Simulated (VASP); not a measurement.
# Mg2Si in VASP: settings compared

Aim: see how the results for Mg2Si move with the level of theory and the settings. Levels: PBE, HSE06. Tasks: work function.

Everything below comes from runs of VASP 6.6.1. Logs are shortened: lines on timing, memory, paths and dates and some standing lists are left out, and cuts for length are marked.

### 1 The slab as given

The cell holds a slab with vacuum, 15 atoms: a = 4.497 Å, b = 4.497 Å, c = 30.522 Å, α = 90.00°, β = 90.00°, γ = 120.00°.

The cell was built by a generator and needn't be a form met in nature.

### 2 Work function, PBE

File INCAR:

```
PREC = Accurate ; ENCUT = 520
EDIFF = 1E-6 ; ISMEAR = 0
SIGMA = 0.03 ; LREAL = F
LASPH = T ; NELM = 80
ALGO = Normal ; ISIF = 2
LWAVE = F ; LCHARG = T
LDIPOL = T ; IDIPOL = 3
DIPOL = 0.5 0.5 0.500 ; GGA = PE
LVHAR = T ; LVACPOTAV = T
KPAR = 8
```

File KPOINTS:

```
Automatic mesh
0
Gamma
  7 7 1
```

File POSCAR:

```
Mg2Si                                   
1.0
    4.4967607000      0.0000000000      0.0000000000
   -2.2483804000      3.8943090000      0.0000000000
    0.0000000000      0.0000000000     30.5221313800
  Mg              Si            
    10     5
Direct
     0.0000000000000000    0.0000000000000000    0.2354892398363943
     0.3333330000000032    0.6666669999999968    0.2901465850941423
     0.6666669999999968    0.3333330000000032    0.3490282291473606
     0.0000000000000000    0.0000000000000000    0.4097696889815792
     0.3333330000000032    0.6666669999999968    0.4699397762371569
     0.6666669999999968    0.3333330000000032    0.5300569337628407
     0.0000000000000000    0.0000000000000000    0.5902303110184209
     0.3333330000000032    0.6666669999999968    0.6509717708526394
     0.6666669999999968    0.3333330000000032    0.7098534149058578
     0.0000000000000000    0.0000000000000000    0.7645107601636054
     0.6666669999999968    0.3333330000000032    0.2573435100551986
     0.3333330000000032    0.6666669999999968    0.3797877460532924
     0.0000000000000000    0.0000000000000000    0.5000000000000000
     0.6666669999999968    0.3333330000000032    0.6202122539467076
     0.3333330000000032    0.6666669999999968    0.7426531999448061
```

Potentials or basis: VASP PAW PBE potentials, release 64 (Mg, Si).

Command:

```
$ cat potpaw_PBE.64/Mg/POTCAR potpaw_PBE.64/Si/POTCAR > POTCAR
$ mpirun -np 8 vasp_std > vasp.out
```

OUTCAR:

```text
PREC = Accurate
   ENCUT = 520
   EDIFF = 1E-6
   ISMEAR = 0
   LREAL = F
   LASPH = T
   NELM = 80
   ISIF = 2
   GGA = PE

 ion  position               nearest neighbor table
   1  0.000  0.000  0.235-  11 2.68  11 2.68  11 2.68   2 3.09   2 3.09   2 3.09
   2  0.333  0.667  0.290-  12 2.74  11 2.78  11 2.78  11 2.78   1 3.09   1 3.09   1 3.09   3 3.16
                             3 3.16   3 3.16
   3  0.667  0.333  0.349-  12 2.76  12 2.76  12 2.76  11 2.80   2 3.16   2 3.16   2 3.16   4 3.19
                             4 3.19   4 3.19
   4  0.000  0.000  0.410-  12 2.75  12 2.75  12 2.75  13 2.75   5 3.18   5 3.18   5 3.18   3 3.19
                             3 3.19   3 3.19
   5  0.333  0.667  0.470-  12 2.75  13 2.75  13 2.75  13 2.75   6 3.18   6 3.18   6 3.18   4 3.18
                             4 3.18   4 3.18
   6  0.667  0.333  0.530-  14 2.75  13 2.75  13 2.75  13 2.75   5 3.18   5 3.18   5 3.18   7 3.18
                             7 3.18   7 3.18
   7  0.000  0.000  0.590-  14 2.75  14 2.75  14 2.75  13 2.75   6 3.18   6 3.18   6 3.18   8 3.19
                             8 3.19   8 3.19
   8  0.333  0.667  0.651-  14 2.76  14 2.76  14 2.76  15 2.80   9 3.16   9 3.16   9 3.16   7 3.19
                             7 3.19   7 3.19
   9  0.667  0.333  0.710-  14 2.74  15 2.78  15 2.78  15 2.78  10 3.09  10 3.09  10 3.09   8 3.16
                             8 3.16   8 3.16
  10  0.000  0.000  0.765-  15 2.68  15 2.68  15 2.68   9 3.09   9 3.09   9 3.09
  11  0.667  0.333  0.257-   1 2.68   1 2.68   1 2.68   2 2.78   2 2.78   2 2.78   3 2.80
  12  0.333  0.667  0.380-   2 2.74   5 2.75   4 2.75   4 2.75   4 2.75   3 2.76   3 2.76   3 2.76

  13  0.000  0.000  0.500-   6 2.75   6 2.75   6 2.75   5 2.75   5 2.75   5 2.75   4 2.75   7 2.75

  14  0.667  0.333  0.620-   9 2.74   6 2.75   7 2.75   7 2.75   7 2.75   8 2.76   8 2.76   8 2.76

  15  0.333  0.667  0.743-  10 2.68  10 2.68  10 2.68   9 2.78   9 2.78   9 2.78   8 2.80

  LATTYP: Found a hexagonal cell.
 ALAT       =     4.4967607000
 C/A-ratio  =     6.7875818653

  Lattice vectors:

 A1 = (   4.4967607000,   0.0000000000,   0.0000000000)
 A2 = (  -2.2483804000,   3.8943090000,   0.0000000000)
 A3 = (   0.0000000000,   0.0000000000,  30.5221313800)

Analysis of symmetry for initial positions (statically):
=====================================================================
 Subroutine PRICEL returns:
 Original cell was already a primitive cell.

 Routine SETGRP: Setting up the symmetry group for a
 hexagonal supercell.

 Subroutine GETGRP returns: Found 12 space group operations
 (whereof 12 operations were pure point group operations)
 out of a pool of 24 trial point group operations.

The static configuration has the point symmetry D_3d.

[... 146 lines left out ...]
   GGA     = PE    functional components
   LHFCALC =     F    Hartree Fock is set to
   AEXX    =    0.0000 exact exchange contribution
   IVDW    =     0    specifies the selected vdW correction
   LEPSILON=     F    determine dielectric tensor
   LRPA    =     F    only Hartree local field effects (RPA)
 non-spin polarized calculation
 Gauss-broadening in eV      SIGMA  =   0.03
  energy-cutoff  :      520.00
  volume of cell :      534.50
 maximum number of plane-waves:     14483
 NGX is ok and might be reduce to    36
   NGX = 17   NGY = 17   NGZ =113

 number of electron      39.9999999 magnetization

 dipolmoment           0.000000      0.000000      0.000622 electrons x Angstroem

 Free energy of the ion-electron system (eV)
  ---------------------------------------------------
  ext. energy  EPLUGINS =         0.00000000
  ---------------------------------------------------
  free energy    TOTEN  =       -43.26277526 eV

  energy without entropy =      -43.26277526  energy(sigma->0) =      -43.26277526

 E-fermi :   0.9797     XC(G=0):  -5.7775

 val. band max:        0.8387904210   @ k =   0.0000   0.0000   0.0000
 cond. band min:       1.3118970032   @ k =   0.4286   0.0000   0.0000
 fundamental gap:      0.4731065821
 Fermi energy:         0.9797332801

 k-point     1 :       0.0000    0.0000    0.0000
  band No.  band energies     occupation
      1      -8.1135      2.00000
      2      -7.9091      2.00000
      3      -7.5896      2.00000
      4      -7.2091      2.00000
      5      -6.8906      2.00000
      6      -3.5373      2.00000
[... 237 lines left out ...]
     27       3.8011      0.00000
     28       3.8424      0.00000

------------------------ aborting loop because EDIFF is reached ----------------------------------------

  FORCE on cell =-STRESS in cart. coord.  units (eV):
  Direction    XX          YY          ZZ          XY          YZ          ZX
  --------------------------------------------------------------------------------------
  -------------------------------------------------------------------------------------
  Total       -1.0768360     -1.0768360     -0.0848530      0.0000000     -0.0000000     -0.0000000
  in kB       -3.2278631     -3.2278631     -0.2543506      0.0000000     -0.0000000     -0.0000000
  external PRESSURE =      -2.2366922 kB  Pullay stress =       0.0000000 kB

 VOLUME and BASIS-vectors are now :
 -----------------------------------------------------------------------------
  energy-cutoff  :      520.00
  volume of cell :      534.50
      direct lattice vectors                 reciprocal lattice vectors
     4.496760700  0.000000000  0.000000000     0.222382303  0.128392485  0.000000000
    -2.248380400  3.894309000  0.000000000     0.000000000  0.256784965  0.000000000
     0.000000000  0.000000000 30.522131380     0.000000000  0.000000000  0.032763112

 POSITION                                       TOTAL-FORCE (eV/Angst)
 -----------------------------------------------------------------------------------
      0.00000      0.00000      7.18763        -0.000000     -0.000000      0.005511
     -0.00000      2.59621      8.85589        -0.000000      0.000000      0.001556
      2.24838      1.29810     10.65309         0.000000     -0.000000      0.001844
      0.00000      0.00000     12.50704        -0.000000     -0.000000     -0.006362
     -0.00000      2.59621     14.34356        -0.000000     -0.000000      0.002140
      2.24838      1.29810     16.17847        -0.000000      0.000000     -0.002140
      0.00000      0.00000     18.01509         0.000000      0.000000      0.006362
     -0.00000      2.59621     19.86905        -0.000000      0.000000     -0.001844
      2.24838      1.29810     21.66624         0.000000      0.000000     -0.001556
      0.00000      0.00000     23.33450        -0.000000      0.000000     -0.005511
      2.24838      1.29810      7.85467         0.000000     -0.000000     -0.002451
     -0.00000      2.59621     11.59193        -0.000000      0.000000      0.000337
      0.00000      0.00000     15.26107        -0.000000      0.000000      0.000000
      2.24838      1.29810     18.93020         0.000000     -0.000000     -0.000337
     -0.00000      2.59621     22.66736        -0.000000      0.000000      0.002451
 -----------------------------------------------------------------------------------
    total drift:                               -0.000000      0.000000      0.020995

  FREE ENERGIE OF THE ION-ELECTRON SYSTEM (eV)
  ---------------------------------------------------
  free  energy   TOTEN  =       -43.2627752610 eV

  energy  without entropy=      -43.2627752610  energy(sigma->0) =      -43.26277526

 vacuum level on the upper side and lower side of the slab         4.116         4.109
```

stdout:

```text
POSCAR found type information on POSCAR MgSi
 POSCAR found :  2 types and      15 ions
 scaLAPACK will be used
 -----------------------------------------------------------------------------
[... 34 lines left out ...]
|     Did not find any points to average over, which means that no vacuum     |
|     field-free region was found. Please increase the size of  your cell     |
|     in the dimension of the dipole correction to obtain accurate            |
|     workfunction values.                                                    |
|                                                                             |
 -----------------------------------------------------------------------------
```

Run time: 96 s. Hardware: 8 MPI ranks of AMD EPYC 7R13 (Zen 3), shared host; peak memory 0.68 GiB.

What came out:

```yaml
Free_energy: -43.2628 eV
Largest_force: 0.006 eV/Å
Band_gap_on_the_k_mesh: 0.47 eV, indirect (least direct gap 1.19 eV)
Ionisation_potential_of_the_upper_face: 3.28 eV
```

Forces on the atoms (eV/Å):
```
Mg   0.000  0.000  0.006
Mg   0.000  0.000  0.002
Mg   0.000  0.000  0.002
Mg   0.000  0.000 -0.006
Mg   0.000  0.000  0.002
Mg   0.000  0.000 -0.002
Mg   0.000  0.000  0.006
Mg   0.000  0.000 -0.002
Mg   0.000  0.000 -0.002
Mg   0.000  0.000 -0.006
Si   0.000  0.000 -0.002
Si   0.000  0.000  0.000
Si   0.000  0.000  0.000
Si   0.000  0.000  0.000
Si   0.000  0.000  0.002
```

Levels at points of the mesh, in eV from the valence-band top:
```tsv
k point	band 16	band 17	band 18	band 19	band 20	band 21	band 22	band 23	band 24	band 25
(0.00, 0.00, 0.00)	-0.35	-0.17	-0.17	0.00	0.00	1.36	1.42	1.58	1.75	1.88
```

### 3 Work function, HSE06

POSCAR is that of step 2.

File INCAR.step1:

```
PREC = Accurate ; ENCUT = 520
EDIFF = 1E-5 ; ISMEAR = 0
SIGMA = 0.03 ; LREAL = F
LASPH = T ; NELM = 80
ALGO = Normal ; ISIF = 2
LWAVE = T ; LDIPOL = T
IDIPOL = 3 ; DIPOL = 0.5 0.5 0.500
GGA = PE ; KPAR = 8
```

File INCAR.step2:

```
PREC = Accurate ; ENCUT = 520
EDIFF = 1E-6 ; ISMEAR = 0
SIGMA = 0.03 ; LREAL = F
LASPH = T ; NELM = 80
ALGO = Normal ; ISIF = 2
LWAVE = F ; LCHARG = T
LDIPOL = T ; IDIPOL = 3
DIPOL = 0.5 0.5 0.500 ; GGA = PE
LHFCALC = T ; HFSCREEN = 0.2
PRECFOCK = Fast ; LVHAR = T
LVACPOTAV = T ; ISTART = 1
KPAR = 8
```

File KPOINTS:

```
Automatic mesh
0
Gamma
  5 5 1
```

Potentials or basis: VASP PAW PBE potentials, release 64 (Mg, Si).

Command:

```
$ cat potpaw_PBE.64/Mg/POTCAR potpaw_PBE.64/Si/POTCAR > POTCAR
$ cp INCAR.step1 INCAR
$ mpirun -np 8 vasp_std > vasp.out
$ cp INCAR.step2 INCAR
$ mpirun -np 8 vasp_std > vasp.out
```

OUTCAR:

```text
PREC = Accurate
   ENCUT = 520
   EDIFF = 1E-6
   ISMEAR = 0
   LREAL = F
   LASPH = T
   NELM = 80
   ISIF = 2
   GGA = PE
   LHFCALC = T
   HFSCREEN = 0.2
   PRECFOCK = Fast
   ISTART = 1

 ion  position               nearest neighbor table
   1  0.000  0.000  0.235-  11 2.68  11 2.68  11 2.68   2 3.09   2 3.09   2 3.09
   2  0.333  0.667  0.290-  12 2.74  11 2.78  11 2.78  11 2.78   1 3.09   1 3.09   1 3.09   3 3.16
                             3 3.16   3 3.16
   3  0.667  0.333  0.349-  12 2.76  12 2.76  12 2.76  11 2.80   2 3.16   2 3.16   2 3.16   4 3.19
                             4 3.19   4 3.19
   4  0.000  0.000  0.410-  12 2.75  12 2.75  12 2.75  13 2.75   5 3.18   5 3.18   5 3.18   3 3.19
                             3 3.19   3 3.19
   5  0.333  0.667  0.470-  12 2.75  13 2.75  13 2.75  13 2.75   6 3.18   6 3.18   6 3.18   4 3.18
                             4 3.18   4 3.18
   6  0.667  0.333  0.530-  14 2.75  13 2.75  13 2.75  13 2.75   5 3.18   5 3.18   5 3.18   7 3.18
                             7 3.18   7 3.18
   7  0.000  0.000  0.590-  14 2.75  14 2.75  14 2.75  13 2.75   6 3.18   6 3.18   6 3.18   8 3.19
                             8 3.19   8 3.19
   8  0.333  0.667  0.651-  14 2.76  14 2.76  14 2.76  15 2.80   9 3.16   9 3.16   9 3.16   7 3.19
                             7 3.19   7 3.19
   9  0.667  0.333  0.710-  14 2.74  15 2.78  15 2.78  15 2.78  10 3.09  10 3.09  10 3.09   8 3.16
                             8 3.16   8 3.16
  10  0.000  0.000  0.765-  15 2.68  15 2.68  15 2.68   9 3.09   9 3.09   9 3.09
  11  0.667  0.333  0.257-   1 2.68   1 2.68   1 2.68   2 2.78   2 2.78   2 2.78   3 2.80
  12  0.333  0.667  0.380-   2 2.74   5 2.75   4 2.75   4 2.75   4 2.75   3 2.76   3 2.76   3 2.76

  13  0.000  0.000  0.500-   6 2.75   6 2.75   6 2.75   5 2.75   5 2.75   5 2.75   4 2.75   7 2.75

  14  0.667  0.333  0.620-   9 2.74   6 2.75   7 2.75   7 2.75   7 2.75   8 2.76   8 2.76   8 2.76

  15  0.333  0.667  0.743-  10 2.68  10 2.68  10 2.68   9 2.78   9 2.78   9 2.78   8 2.80

[... 192 lines left out ...]

 Free energy of the ion-electron system (eV)
  ---------------------------------------------------
  ext. energy  EPLUGINS =         0.00000000
  ---------------------------------------------------
  free energy    TOTEN  =       -48.02854992 eV

  energy without entropy =      -48.02854992  energy(sigma->0) =      -48.02854992

 E-fermi :   0.7439     XC(G=0):  -4.9134

 val. band max:        0.5984795706   @ k =   0.0000   0.0000   0.0000
 cond. band min:       1.5614623920   @ k =   0.4000   0.0000   0.0000
 fundamental gap:      0.9629828215
 Fermi energy:         0.7438958362

 k-point     1 :       0.0000    0.0000    0.0000
  band No.  band energies     occupation
      1      -9.4746      2.00000
      2      -9.2447      2.00000
      3      -8.8853      2.00000
      4      -8.4556      2.00000
      5      -8.0945      2.00000
      6      -4.2868      2.00000
[... 144 lines left out ...]
     27       3.7589      0.00000
     28       3.8718      0.00000

------------------------ aborting loop because EDIFF is reached ----------------------------------------

  FORCE on cell =-STRESS in cart. coord.  units (eV):
  Direction    XX          YY          ZZ          XY          YZ          ZX
  --------------------------------------------------------------------------------------
  -------------------------------------------------------------------------------------
  Total       -2.8127577     -2.8127577     -1.6627856      0.0000000      0.0000000     -0.0000000
  in kB       -8.4313645     -8.4313645     -4.9842726      0.0000001      0.0000000     -0.0000000
  external PRESSURE =      -7.2823339 kB  Pullay stress =       0.0000000 kB

 VOLUME and BASIS-vectors are now :
 -----------------------------------------------------------------------------
  energy-cutoff  :      520.00
  volume of cell :      534.50
      direct lattice vectors                 reciprocal lattice vectors
     4.496760700  0.000000000  0.000000000     0.222382303  0.128392485  0.000000000
    -2.248380400  3.894309000  0.000000000     0.000000000  0.256784965  0.000000000
     0.000000000  0.000000000 30.522131380     0.000000000  0.000000000  0.032763112

 POSITION                                       TOTAL-FORCE (eV/Angst)
 -----------------------------------------------------------------------------------
      0.00000      0.00000      7.18763         0.000000     -0.000000      0.062025
     -0.00000      2.59621      8.85589         0.000000      0.000000      0.000803
      2.24838      1.29810     10.65309        -0.000000      0.000000      0.004229
      0.00000      0.00000     12.50704        -0.000000      0.000000     -0.006209
     -0.00000      2.59621     14.34356         0.000000      0.000000      0.000463
      2.24838      1.29810     16.17847         0.000000      0.000000     -0.000463
      0.00000      0.00000     18.01509         0.000000      0.000000      0.006209
     -0.00000      2.59621     19.86905         0.000000     -0.000000     -0.004229
      2.24838      1.29810     21.66624        -0.000000      0.000000     -0.000803
      0.00000      0.00000     23.33450        -0.000000      0.000000     -0.062025
      2.24838      1.29810      7.85467        -0.000000      0.000000      0.047136
     -0.00000      2.59621     11.59193        -0.000000     -0.000000     -0.003819
      0.00000      0.00000     15.26107         0.000000      0.000000      0.000000
      2.24838      1.29810     18.93020         0.000000      0.000000      0.003819
     -0.00000      2.59621     22.66736         0.000000     -0.000000     -0.047136
 -----------------------------------------------------------------------------------
    total drift:                               -0.000000      0.000000      0.012046

  FREE ENERGIE OF THE ION-ELECTRON SYSTEM (eV)
  ---------------------------------------------------
  free  energy   TOTEN  =       -48.0285499174 eV

  energy  without entropy=      -48.0285499174  energy(sigma->0) =      -48.02854992

 vacuum level on the upper side and lower side of the slab         4.039         4.036
```

OUTCAR.step1:

```text
PREC = Accurate
   ENCUT = 520
   EDIFF = 1E-5
   ISMEAR = 0
   LREAL = F
   LASPH = T
   NELM = 80
   ISIF = 2
[... 422 lines left out ...]
      2.24838      1.29810     18.93020         0.000000      0.000000      0.001182
     -0.00000      2.59621     22.66736        -0.000000      0.000000     -0.014568
 -----------------------------------------------------------------------------------
    total drift:                                0.000000     -0.000000      0.021004

  FREE ENERGIE OF THE ION-ELECTRON SYSTEM (eV)
  ---------------------------------------------------
  free  energy   TOTEN  =       -43.1352603152 eV

  energy  without entropy=      -43.1352603152  energy(sigma->0) =      -43.13526032

 vacuum level on the upper side and lower side of the slab         3.866         3.858
```

OSZICAR.step1:

```text
N       E                     dE             d eps       ncg     rms          rms(c)
DAV:   1     0.126241630215E+03    0.12624E+03   -0.12397E+04   280   0.103E+03
DAV:   2    -0.334700545669E+02   -0.15971E+03   -0.15468E+03   372   0.147E+02
DAV:   3    -0.462891892356E+02   -0.12819E+02   -0.12680E+02   360   0.399E+01
[... 13 lines left out ...]
DAV:  17    -0.431350109587E+02   -0.10398E-03   -0.23905E-05   288   0.177E-02    0.520E-03
DAV:  18    -0.431351209188E+02   -0.10996E-03   -0.62233E-06   264   0.119E-02    0.349E-03
DAV:  19    -0.431352268453E+02   -0.10593E-03   -0.54090E-06   240   0.728E-03    0.193E-03
DAV:  20    -0.431352541555E+02   -0.27310E-04   -0.18749E-06   252   0.465E-03    0.139E-03
DAV:  21    -0.431352603152E+02   -0.61597E-05   -0.37589E-07   216   0.225E-03
   1 F= -.43135260E+02 E0= -.43135260E+02  d E =-.448891E-11
```

It took 12 min on 8 MPI ranks of AMD EPYC 7R13 (Zen 3), shared host; peak memory 0.8 GiB.

Results:

- Free energy: -48.0285 eV
- Largest force: 0.062 eV/Å
- Band gap on the k mesh: 0.96 eV, indirect (least direct gap 1.73 eV)
- Ionisation potential of the upper face: 3.44 eV

Forces in eV/Å, atoms in the order of the input:
```
Mg   0.000  0.000  0.062
Mg   0.000  0.000  0.001
Mg   0.000  0.000  0.004
Mg   0.000  0.000 -0.006
Mg   0.000  0.000  0.000
Mg   0.000  0.000  0.000
Mg   0.000  0.000  0.006
Mg   0.000  0.000 -0.004
Mg   0.000  0.000 -0.001
Mg   0.000  0.000 -0.062
Si   0.000  0.000  0.047
Si   0.000  0.000 -0.004
Si   0.000  0.000  0.000
Si   0.000  0.000  0.004
Si   0.000  0.000 -0.047
```

Levels at points of the mesh, in eV from the valence-band top:
```csv
k point,band 18,band 19,band 20,band 21,band 22,band 23
"(0.00, 0.00, 0.00)",-0.19,0.00,0.00,1.88,1.96,2.16
```

Caveat: the PAW data sets were made with another functional, which shifts forces and pressure a little.
